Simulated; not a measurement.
CsH (rocksalt), relaxed with r2SCAN: it is cubic, Fm-3m (No. 225); a = 6.379 Å in the conventional setting, 32.44 Å³ an atom. Around Cs lie 6 H at 3.19 Å; around H lie 6 Cs at 3.19 Å. One-shot G0W0@PBE in a PAW code on a 4×4×4 mesh (contour deformation, no spin-orbit coupling), from a PBE gap of 2.330 eV over the mesh points (the G0W0 gap is direct on the mesh); the number N of bands summed and the screening cutoff rise together. The values are computed, spin-unpolarised, and not measurements.

```tsv
N	cutoff (eV)	1000/N	G0W0 gap (eV)
152	100	6.579	4.137
360	180	2.778	4.216
```

Question: Lay a straight line in 1000/N through these rows.

Answer: The slope is -0.0208 eV per unit of 1000/N and the intercept 4.274 eV.

Question: Predict the gap at N = 695 (260 eV).

Answer: 4.274 + (-0.0208) × 1.439 = 4.244 eV; the run gives 4.243 eV, -0.001 eV from the line.

Question: With that run's result added, what limit do the last two rows suggest?

Answer: Their slope is (4.243 − 4.216)/(1.439 − 2.778) = -0.0202, which meets 1/N = 0 at 4.27 eV, against 4.274 eV from the first line. The two lines nearly agree; the k mesh isn't extrapolated.

Spin-orbit coupling is left out.

Time and hardware: 3 timed runs behind this (inputs of 2 atoms) needed 34 to 40 s of wall time each, on one NVIDIA H100 GPU, with 2 threads of AMD EPYC 7R13 (Zen 3). The hosts were shared, and the program was a development build.
